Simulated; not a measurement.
A free-standing Janus 1T monolayer of BiTeBr at its r2SCAN geometry, run in a plane-wave code at 2 levels of theory. Spin-unpolarised throughout. Whether this structure exists isn't addressed.

The PBE0 input:
```yaml
crystal:
  lattice:
    - [4.3206660546, 0.0, 0.0]
    - [-2.1603330273, 3.7418065645, 0.0]
    - [0.0, 0.0, 30.5273283952]
  atoms:
    - { symbol: Bi, position: [0.0, 0.0, 0.2956517365] }
    - { symbol: Te, position: [0.3333333333, 0.6666666667, 0.3524781368] }
    - { symbol: Br, position: [0.6666666667, 0.3333333333, 0.2363235467] }
  periodic: [true, true, false]
kpoints:
  mp_grid: { grid: [6, 6, 1] }
  band_path:
    path:
      - [0.0, 0.0, 0.0]
      - [0.5, 0.0, 0.0]
      - [0.3333333333, 0.3333333333, 0.0]
      - [-0.098958, 0.197917, 0.0]
    npoints: 1
hamiltonian:
  xc: pbe0
scf:
  occupations: { method: fixed }
  n_extra_bands: 4
output:
  forces: true
  stress: true
  eigenvalues: true
```

Main results, then, where recorded, the levels near the gap in eV from the Fermi energy (columns number the bands from 0), one row a point of the path (Γ, M, K, K–Γ (0.70)):
```
Crystal: 3 atoms, lattice volume = 493.538 Å³
Symmetry: 6 space group operations
Space group: P3m1 (ITA 156)
```
```
Basis set: ecut = 420 eV, 9661 PW (Γ)
Bands: 23, of which v1, the nominal top of the filled ones, is band 19 counted from 1 (18 counted from 0)
k-points: 7 of 36 (time reversal used)
Exchange kernel: α = 0.2500, full range, Wigner–Seitz truncation, v(0) = 23309.7047 eV·Å³, q-mesh 6×6×1
hybrid outer 1: dexx = +1.403e-2 eV, tail = 7.76e-5 eV
hybrid outer 2: dexx = +1.315e-6 eV, tail = 2.24e-8 eV, Δε = 2.88e-3 eV, ΔF = 1.22e-2 eV/Å
hybrid outer 3: dexx = +4.023e-10 eV, tail = 6.34e-10 eV, Δε = 3.42e-5 eV, ΔF = 7.42e-5 eV/Å
Free energy (F): -22167.102549 eV
Fermi energy:    -7.029641 eV
--- Forces (eV/Å), atoms counted from 1 ---
  atom   1  Bi      0.00000      0.00000      0.04224
  atom   2  Te      0.00000      0.00000    -0.13241
  atom   3  Br      0.00000      0.00000      0.09017
--- 2D stress c σ (N/m, compression-positive) ---
       -0.322535       0.000000       0.000000
        0.000000      -0.322535       0.000000
        0.000000       0.000000       0.000000
  P = ½ c Tr σ = -0.3225 N/m
```
```tsv
band_15	band_16	band_17	band_18	band_19	band_20	band_21
-1.846	-0.349	-0.272	-0.272	2.869	3.891	3.891
-2.773	-1.337	-0.910	-0.879	3.882	4.978	5.135
-3.405	-1.487	-1.098	-0.464	4.413	5.330	5.507
-1.956	-1.137	-0.596	0.039	3.721	3.928	4.589
```

PBE0 gives an indirect gap of 2.83 eV, from K–Γ (0.70 of the way from K) to Γ; the least direct gap is 3.14 eV at Γ.

r2SCAN0. Against the first input these blocks differ (the band path and keys that only write files left aside):
```yaml
hamiltonian:
  xc: r2scan0
```

```
Basis set: ecut = 500 eV, 12525 PW (Γ)
Bands: 23, of which v1, the nominal top of the filled ones, is band 19 counted from 1 (18 counted from 0)
k-points: 7 of 36 (time reversal used)
Exchange kernel: α = 0.2500, full range, Wigner–Seitz truncation, v(0) = 23309.7047 eV·Å³, q-mesh 6×6×1
hybrid outer 1: dexx = +6.938e-3 eV, tail = 3.88e-5 eV
hybrid outer 2: dexx = +6.719e-7 eV, tail = 1.35e-8 eV, Δε = 2.26e-3 eV, ΔF = 8.76e-3 eV/Å
Free energy (F): -22197.186613 eV
Fermi energy:    -7.209427 eV
--- Forces (eV/Å), atoms counted from 1 ---
  atom   1  Bi      0.00000      0.00000      0.11157
  atom   2  Te      0.00000      0.00000    -0.22724
  atom   3  Br      0.00000      0.00000      0.11558
--- 2D stress c σ (N/m, compression-positive) ---
       -0.560238       0.000000       0.000000
        0.000000      -0.560238       0.000000
        0.000000       0.000000       0.000000
  P = ½ c Tr σ = -0.5602 N/m
```
```tsv
band_15	band_16	band_17	band_18	band_19	band_20	band_21
-1.919	-0.349	-0.311	-0.311	3.061	4.009	4.009
-2.852	-1.380	-0.964	-0.909	4.064	5.130	5.329
-3.484	-1.550	-1.152	-0.476	4.578	5.542	5.682
-2.024	-1.191	-0.639	0.039	3.882	4.082	4.745
```

r2SCAN0 gives an indirect gap of 3.02 eV, from K–Γ (0.70 of the way from K) to Γ; the least direct gap is 3.37 eV at Γ. With the atoms held, the mean in-plane stress is -0.6 N/m (compression positive). The stress of a hybrid is loosely converged here.

Totals of different functionals can't be compared.

Spin-orbit coupling is left out; in compounds of Pb, Bi, Tl or Hg it can lower a gap by up to about 1 eV, split its edges or invert the bands.

The meshes of the hybrids are coarse, so their gaps aren't converged to the digits shown.

Wall time of the runs with 3 atoms in the input: PBE band structure, 13 s; PBE relaxation, 16 s; r2SCAN relaxation, 37 s; PBE0 single point, 4.1 min; r2SCAN0 single point, 6.6 min. They ran on 4 threads of Arm Neoverse V1. Launch command: `dft run input.yaml --threads 4 --pin off --max-ram 5529MiB --backend cpu --events-out ev --progress --plain --runs-dir out`. The times give a sense of scale, and aren't a controlled comparison. The hosts were shared with other jobs. The program was a development build.
